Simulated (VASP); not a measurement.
# C₂F₄: anharmonic free energy of a molecule in internal coordinates

C₂F₄, molecule in box, 6 atoms in the cell. PBE, thermodynamic integration from a harmonic reference in internal coordinates; PAW potentials F, C (PBE set).

Temperature (K): 300; Time per coupling point (ps): 150; Force field (from an earlier run): trained on the fly.

## Input

INCAR.step1:
```
  PREC = Normal
  ENCUT = 400
  ISYM = 0
  ISMEAR = 0
  SIGMA = 0.05
  LWAVE = False
  LCHARG = False
  ML_LMLFF = True
  ML_MODE = run
  NWRITE = 0
  IBRION = 0
  ISIF = 2
  TEBEG = 300
  POTIM = 0.7
  RANDOM_SEED = 677712 0 0
  MDALGO = 1
  ANDERSEN_PROB = 0.014
  TILAMBDA = 0.019855
  NSW = 214290
  ML_OUTBLOCK = 10
```

INCAR.step2, as INCAR.step1 but for:
```
- RANDOM_SEED = 677712 0 0
- TILAMBDA = 0.019855
+ RANDOM_SEED = 3635 0 0
+ TILAMBDA = 0.101667
```

INCAR.step3 to INCAR.step8 change the same tags again: RANDOM_SEED = 527901 0 0, 499646 0 0, 138373 0 0, 589609 0 0, 286806 0 0, 884594 0 0; TILAMBDA = 0.237234, 0.408283, 0.591717, 0.762766, 0.898333, 0.980145.

KPOINTS:
```
k-points
0
Gamma
  1 1 1
```

ICONST:
```
R 1 5 3
R 2 5 3
R 3 6 3
R 4 6 3
R 5 6 3
A 2 5 6 3
A 2 5 1 3
A 6 5 1 3
A 5 6 3 3
A 5 6 4 3
A 3 6 4 3
T 2 5 6 3 3
T 2 5 6 4 3
T 1 5 6 3 3
T 1 5 6 4 3
T 2 6 1 5 3
T 5 3 4 6 3
```

POSCAR:
```
CF2
   1.00000000000000
     8.5000000000000000    0.0000000000000000    0.0000000000000000
     0.0000000000000000    9.5000000000000000    0.0000000000000000
     0.0000000000000000    0.0000000000000000    8.5000000000000000
  F               C
     4     2
Direct
     0.6443639508471407    0.3626182314455806    0.4935721195256535
     0.3834831616303755    0.3436862994587859    0.5110171278206388
     0.6157995857711135    0.6576240480922045    0.4883618191856746
     0.3556575402402843    0.6360521689368283    0.5069815231738488
     0.5070758483303023    0.4301138637585683    0.5012944340596304
     0.4936316931807849    0.5698843583080340    0.4987494362345526
```

Commands (each step's output is kept before the next begins):
```
cat potpaw_PBE.64/F/POTCAR potpaw_PBE.64/C/POTCAR > POTCAR
cp ../ML_FF ML_FF
cp ../HESSEMAT HESSEMAT
cp ../POSCAR.min POSCAR
cp INCAR.step1 INCAR
mpirun -np 4 vasp_gam > vasp.out
cp ../POSCAR.min POSCAR
cp INCAR.step2 INCAR
mpirun -np 4 vasp_gam > vasp.out
cp ../POSCAR.min POSCAR
cp INCAR.step3 INCAR
mpirun -np 4 vasp_gam > vasp.out
cp ../POSCAR.min POSCAR
cp INCAR.step4 INCAR
mpirun -np 4 vasp_gam > vasp.out
cp ../POSCAR.min POSCAR
cp INCAR.step5 INCAR
mpirun -np 4 vasp_gam > vasp.out
cp ../POSCAR.min POSCAR
cp INCAR.step6 INCAR
mpirun -np 4 vasp_gam > vasp.out
cp ../POSCAR.min POSCAR
cp INCAR.step7 INCAR
mpirun -np 4 vasp_gam > vasp.out
cp ../POSCAR.min POSCAR
cp INCAR.step8 INCAR
mpirun -np 4 vasp_gam > vasp.out
```

## Result

- Anharmonic free energy (meV a molecule): -7.2
- Standard error (meV a molecule): 1.44

Integrand over the coupling parameter:

| Lambda | Weight | Integrand (meV/atom) | Standard error |
|---|---|---|---|
| 0.0199 | 0.0506 | 2.40 | 0.65 |
| 0.1017 | 0.1112 | 3.24 | 0.52 |
| 0.2372 | 0.1569 | 0.81 | 0.84 |
| 0.4083 | 0.1813 | -0.82 | 0.54 |
| 0.5917 | 0.1813 | -2.05 | 0.50 |
| 0.7628 | 0.1569 | -3.17 | 0.62 |
| 0.8983 | 0.1112 | -4.98 | 0.57 |
| 0.9801 | 0.0506 | -4.68 | 1.34 |

ICONST:
```
R 1 5 3
R 2 5 3
R 3 6 3
R 4 6 3
R 5 6 3
A 2 5 6 3
A 2 5 1 3
A 6 5 1 3
A 5 6 3 3
A 5 6 4 3
A 3 6 4 3
T 2 5 6 3 3
T 2 5 6 4 3
T 1 5 6 3 3
T 1 5 6 4 3
T 2 6 1 5 3
T 5 3 4 6 3
```

REPORT:
```
TILAMBDA =  0.98014500
                MDALGO =   1
         ANDERSEN_PROB =  0.01400000
               SCALING =       0
                 CNEXP =     9.000   14.000
           RANDOM_SEED =            884594                0                0

   original number of atomic DOF:         15
   number of independent constraints:      0
   number of active DOF:                  15

  Atomic velocities initialized by STEP_tb

========================================
         MD step No.      10
========================================

  >Thermodynamic Integration
              E(lambda=0)       E(lambda=1)         E(1)-E(0)
   e_ti>   -0.32472160E+02   -0.32472401E+02   -0.24109256E-03

  >Harmonic_coord
   hc> R          1.33153         1.33313
   hc> R          1.37557         1.33589
   hc> R          1.34568         1.33450
   hc> R          1.36149         1.33246
   hc> R          1.31657         1.33290
   hc> A          2.16150         2.14821
   hc> A          1.97129         1.97773
   hc> A          2.15021         2.15723
   hc> A          2.18043         2.16106
   hc> A          2.12974         2.14667
   hc> A          1.97230         1.97546
[... 37 lines left out ...]
   hc> A          2.26433         2.15723
   hc> A          2.20985         2.16106
   hc> A          2.10013         2.14667
   hc> A          1.96775         1.97546
   hc> T         -3.08807        -3.13607
   hc> T         -0.06701         0.00991
   hc> T          0.05891        -0.00113
   hc> T          3.07997        -3.13833
   hc> T          0.00337        -0.00380
   hc> T          0.05781        -0.00215

  >Energies
                    E_tot             E_pot             E_kin               EPS                ES
   e_b>   -0.32401013E+02   -0.32481301E+02    0.80287250E-01    0.00000000E+00    0.00000000E+00

  >Temperature
               T_sim     T_inst
   tmprt>    300.000    124.225

  >Thermostat, num. of collisions:                0

           RANDOM_SEED =            884594           285950               10
```

REPORT.step1:
```
TILAMBDA =  0.01985500
                MDALGO =   1
         ANDERSEN_PROB =  0.01400000
               SCALING =       0
                 CNEXP =     9.000   14.000
           RANDOM_SEED =            677712                0                0

   original number of atomic DOF:         15
   number of independent constraints:      0
   number of active DOF:                  15

  Atomic velocities initialized by STEP_tb

========================================
         MD step No.      10
========================================

  >Thermodynamic Integration
              E(lambda=0)       E(lambda=1)         E(1)-E(0)
   e_ti>   -0.32488455E+02   -0.32491980E+02   -0.35252753E-02

  >Harmonic_coord
   hc> R          1.34844         1.33313
   hc> R          1.30669         1.33589
   hc> R          1.32524         1.33450
   hc> R          1.36357         1.33246
   hc> R          1.32414         1.33290
   hc> A          2.16149         2.14821
   hc> A          1.98262         1.97773
   hc> A          2.13243         2.15723
   hc> A          2.17106         2.16106
   hc> A          2.15540         2.14667
   hc> A          1.95406         1.97546
[... 37 lines left out ...]
   hc> A          2.11752         2.15723
   hc> A          2.19447         2.16106
   hc> A          2.19658         2.14667
   hc> A          1.88409         1.97546
   hc> T          3.10136        -3.13607
   hc> T         -0.19280         0.00991
   hc> T         -0.12811        -0.00113
   hc> T          2.86092        -3.13833
   hc> T         -0.04520        -0.00380
   hc> T          0.06640        -0.00215

  >Energies
                    E_tot             E_pot             E_kin               EPS                ES
   e_b>   -0.32127935E+02   -0.32208998E+02    0.81063085E-01    0.00000000E+00    0.00000000E+00

  >Temperature
               T_sim     T_inst
   tmprt>    300.000    125.426

  >Thermostat, num. of collisions:                0

           RANDOM_SEED =            677712           285950               10
```

REPORT.step2:
```
TILAMBDA =  0.10166700
                MDALGO =   1
         ANDERSEN_PROB =  0.01400000
               SCALING =       0
                 CNEXP =     9.000   14.000
           RANDOM_SEED =              3635                0                0

   original number of atomic DOF:         15
   number of independent constraints:      0
   number of active DOF:                  15

  Atomic velocities initialized by STEP_tb

========================================
         MD step No.      10
========================================

  >Thermodynamic Integration
              E(lambda=0)       E(lambda=1)         E(1)-E(0)
   e_ti>   -0.32471424E+02   -0.32469365E+02    0.20593992E-02

  >Harmonic_coord
   hc> R          1.32871         1.33313
   hc> R          1.31639         1.33589
   hc> R          1.29698         1.33450
   hc> R          1.31986         1.33246
   hc> R          1.35172         1.33290
   hc> A          2.15519         2.14821
   hc> A          1.97855         1.97773
   hc> A          2.14475         2.15723
   hc> A          2.16793         2.16106
   hc> A          2.10880         2.14667
   hc> A          1.99614         1.97546
[... 37 lines left out ...]
   hc> A          2.18149         2.15723
   hc> A          2.24487         2.16106
   hc> A          2.17952         2.14667
   hc> A          1.85610         1.97546
   hc> T          3.04603        -3.13607
   hc> T         -0.00575         0.00991
   hc> T         -0.04628        -0.00113
   hc> T         -3.09806        -3.13833
   hc> T          0.03030        -0.00380
   hc> T         -0.03704        -0.00215

  >Energies
                    E_tot             E_pot             E_kin               EPS                ES
   e_b>   -0.31958771E+02   -0.32261218E+02    0.30244698E+00    0.00000000E+00    0.00000000E+00

  >Temperature
               T_sim     T_inst
   tmprt>    300.000    467.964

  >Thermostat, num. of collisions:                0

           RANDOM_SEED =              3635           285951               10
```

REPORT.step3:
```
TILAMBDA =  0.23723400
                MDALGO =   1
         ANDERSEN_PROB =  0.01400000
               SCALING =       0
                 CNEXP =     9.000   14.000
           RANDOM_SEED =            527901                0                0

   original number of atomic DOF:         15
   number of independent constraints:      0
   number of active DOF:                  15

  Atomic velocities initialized by STEP_tb

========================================
         MD step No.      10
========================================

  >Thermodynamic Integration
              E(lambda=0)       E(lambda=1)         E(1)-E(0)
   e_ti>   -0.32497561E+02   -0.32498193E+02   -0.63241108E-03

  >Harmonic_coord
   hc> R          1.33585         1.33313
   hc> R          1.34224         1.33589
   hc> R          1.30146         1.33450
   hc> R          1.32617         1.33246
   hc> R          1.32817         1.33290
   hc> A          2.12592         2.14821
   hc> A          1.97225         1.97773
   hc> A          2.18145         2.15723
   hc> A          2.14040         2.16106
   hc> A          2.14956         2.14667
   hc> A          1.99296         1.97546
[... 37 lines left out ...]
   hc> A          2.17115         2.15723
   hc> A          2.21865         2.16106
   hc> A          2.06535         2.14667
   hc> A          1.99311         1.97546
   hc> T          2.86916        -3.13607
   hc> T         -0.14669         0.00991
   hc> T         -0.25954        -0.00113
   hc> T          3.00780        -3.13833
   hc> T          0.00715        -0.00380
   hc> T         -0.06285        -0.00215

  >Energies
                    E_tot             E_pot             E_kin               EPS                ES
   e_b>   -0.32214348E+02   -0.32349173E+02    0.13482507E+00    0.00000000E+00    0.00000000E+00

  >Temperature
               T_sim     T_inst
   tmprt>    300.000    208.609

  >Thermostat, num. of collisions:                0

           RANDOM_SEED =            527901           285950               10
```

REPORT.step4:
```
TILAMBDA =  0.40828300
                MDALGO =   1
         ANDERSEN_PROB =  0.01400000
               SCALING =       0
                 CNEXP =     9.000   14.000
           RANDOM_SEED =            499646                0                0

   original number of atomic DOF:         15
   number of independent constraints:      0
   number of active DOF:                  15

  Atomic velocities initialized by STEP_tb

========================================
         MD step No.      10
========================================

  >Thermodynamic Integration
              E(lambda=0)       E(lambda=1)         E(1)-E(0)
   e_ti>   -0.32470224E+02   -0.32473584E+02   -0.33600716E-02

  >Harmonic_coord
   hc> R          1.33715         1.33313
   hc> R          1.38042         1.33589
   hc> R          1.30487         1.33450
   hc> R          1.34288         1.33246
   hc> R          1.32372         1.33290
   hc> A          2.16731         2.14821
   hc> A          1.95193         1.97773
   hc> A          2.16354         2.15723
   hc> A          2.14483         2.16106
   hc> A          2.15491         2.14667
   hc> A          1.98281         1.97546
[... 37 lines left out ...]
   hc> A          2.16865         2.15723
   hc> A          2.27093         2.16106
   hc> A          2.01010         2.14667
   hc> A          1.98897         1.97546
   hc> T          2.98975        -3.13607
   hc> T          0.03475         0.00991
   hc> T         -0.25776        -0.00113
   hc> T          3.07043        -3.13833
   hc> T         -0.05956        -0.00380
   hc> T         -0.09051        -0.00215

  >Energies
                    E_tot             E_pot             E_kin               EPS                ES
   e_b>   -0.32084016E+02   -0.32303938E+02    0.21992244E+00    0.00000000E+00    0.00000000E+00

  >Temperature
               T_sim     T_inst
   tmprt>    300.000    340.277

  >Thermostat, num. of collisions:                0

           RANDOM_SEED =            499646           285950               10
```

REPORT.step5:
```
TILAMBDA =  0.59171700
                MDALGO =   1
         ANDERSEN_PROB =  0.01400000
               SCALING =       0
                 CNEXP =     9.000   14.000
           RANDOM_SEED =            138373                0                0

   original number of atomic DOF:         15
   number of independent constraints:      0
   number of active DOF:                  15

  Atomic velocities initialized by STEP_tb

========================================
         MD step No.      10
========================================

  >Thermodynamic Integration
              E(lambda=0)       E(lambda=1)         E(1)-E(0)
   e_ti>   -0.32482405E+02   -0.32479969E+02    0.24361464E-02

  >Harmonic_coord
   hc> R          1.30332         1.33313
   hc> R          1.31736         1.33589
   hc> R          1.33517         1.33450
   hc> R          1.31033         1.33246
   hc> R          1.35041         1.33290
   hc> A          2.11135         2.14821
   hc> A          2.02301         1.97773
   hc> A          2.14808         2.15723
   hc> A          2.15699         2.16106
   hc> A          2.15618         2.14667
   hc> A          1.96924         1.97546
[... 37 lines left out ...]
   hc> A          2.15760         2.15723
   hc> A          2.13879         2.16106
   hc> A          2.13797         2.14667
   hc> A          1.95585         1.97546
   hc> T          3.02241        -3.13607
   hc> T          0.24402         0.00991
   hc> T         -0.28363        -0.00113
   hc> T         -3.06203        -3.13833
   hc> T         -0.09337        -0.00380
   hc> T         -0.17843        -0.00215

  >Energies
                    E_tot             E_pot             E_kin               EPS                ES
   e_b>   -0.32238755E+02   -0.32422699E+02    0.18394370E+00    0.00000000E+00    0.00000000E+00

  >Temperature
               T_sim     T_inst
   tmprt>    300.000    284.609

  >Thermostat, num. of collisions:                0

           RANDOM_SEED =            138373           285951               10
```

REPORT.step6:
```
TILAMBDA =  0.76276600
                MDALGO =   1
         ANDERSEN_PROB =  0.01400000
               SCALING =       0
                 CNEXP =     9.000   14.000
           RANDOM_SEED =            589609                0                0

   original number of atomic DOF:         15
   number of independent constraints:      0
   number of active DOF:                  15

  Atomic velocities initialized by STEP_tb

========================================
         MD step No.      10
========================================

  >Thermodynamic Integration
              E(lambda=0)       E(lambda=1)         E(1)-E(0)
   e_ti>   -0.32475602E+02   -0.32476992E+02   -0.13900545E-02

  >Harmonic_coord
   hc> R          1.31095         1.33313
   hc> R          1.35998         1.33589
   hc> R          1.31258         1.33450
   hc> R          1.34710         1.33246
   hc> R          1.35020         1.33290
   hc> A          2.10031         2.14821
   hc> A          1.99080         1.97773
   hc> A          2.18924         2.15723
   hc> A          2.16570         2.16106
   hc> A          2.17056         2.14667
   hc> A          1.93934         1.97546
[... 37 lines left out ...]
   hc> A          2.18492         2.15723
   hc> A          2.16043         2.16106
   hc> A          2.17641         2.14667
   hc> A          1.91364         1.97546
   hc> T          2.97518        -3.13607
   hc> T          0.13407         0.00991
   hc> T         -0.20374        -0.00113
   hc> T         -3.04484        -3.13833
   hc> T         -0.02032        -0.00380
   hc> T         -0.13835        -0.00215

  >Energies
                    E_tot             E_pot             E_kin               EPS                ES
   e_b>   -0.32296361E+02   -0.32395007E+02    0.98646306E-01    0.00000000E+00    0.00000000E+00

  >Temperature
               T_sim     T_inst
   tmprt>    300.000    152.631

  >Thermostat, num. of collisions:                0

           RANDOM_SEED =            589609           285950               10
```

REPORT.step7:
```
TILAMBDA =  0.89833300
                MDALGO =   1
         ANDERSEN_PROB =  0.01400000
               SCALING =       0
                 CNEXP =     9.000   14.000
           RANDOM_SEED =            286806                0                0

   original number of atomic DOF:         15
   number of independent constraints:      0
   number of active DOF:                  15

  Atomic velocities initialized by STEP_tb

========================================
         MD step No.      10
========================================

  >Thermodynamic Integration
              E(lambda=0)       E(lambda=1)         E(1)-E(0)
   e_ti>   -0.32490548E+02   -0.32493953E+02   -0.34048998E-02

  >Harmonic_coord
   hc> R          1.34622         1.33313
   hc> R          1.32836         1.33589
   hc> R          1.32816         1.33450
   hc> R          1.35006         1.33246
   hc> R          1.35859         1.33290
   hc> A          2.18277         2.14821
   hc> A          1.95485         1.97773
   hc> A          2.14364         2.15723
   hc> A          2.19590         2.16106
   hc> A          2.09373         2.14667
   hc> A          1.99022         1.97546
[... 37 lines left out ...]
   hc> A          2.21710         2.15723
   hc> A          2.17804         2.16106
   hc> A          2.09572         2.14667
   hc> A          2.00804         1.97546
   hc> T          3.10802        -3.13607
   hc> T         -0.09309         0.00991
   hc> T         -0.00008        -0.00113
   hc> T          3.08200        -3.13833
   hc> T          0.02094        -0.00380
   hc> T          0.03041        -0.00215

  >Energies
                    E_tot             E_pot             E_kin               EPS                ES
   e_b>   -0.32137547E+02   -0.32385427E+02    0.24787944E+00    0.00000000E+00    0.00000000E+00

  >Temperature
               T_sim     T_inst
   tmprt>    300.000    383.534

  >Thermostat, num. of collisions:                0

           RANDOM_SEED =            286806           285950               10
```

Limits: ML_FF is the force field of an earlier training run on this subject; POSCAR.min is its relaxed minimum; HESSEMAT holds the Hessian at that minimum; forces come from a force field fitted to DFT on this subject alone; the box is small, so the result also holds how the molecule's energy changes with its orientation towards its periodic images, which isn't anharmonicity.

VASP 6.6.1 took 772 s on 4 cores (Intel Xeon 6975P-C (Granite Rapids)), a shared host.
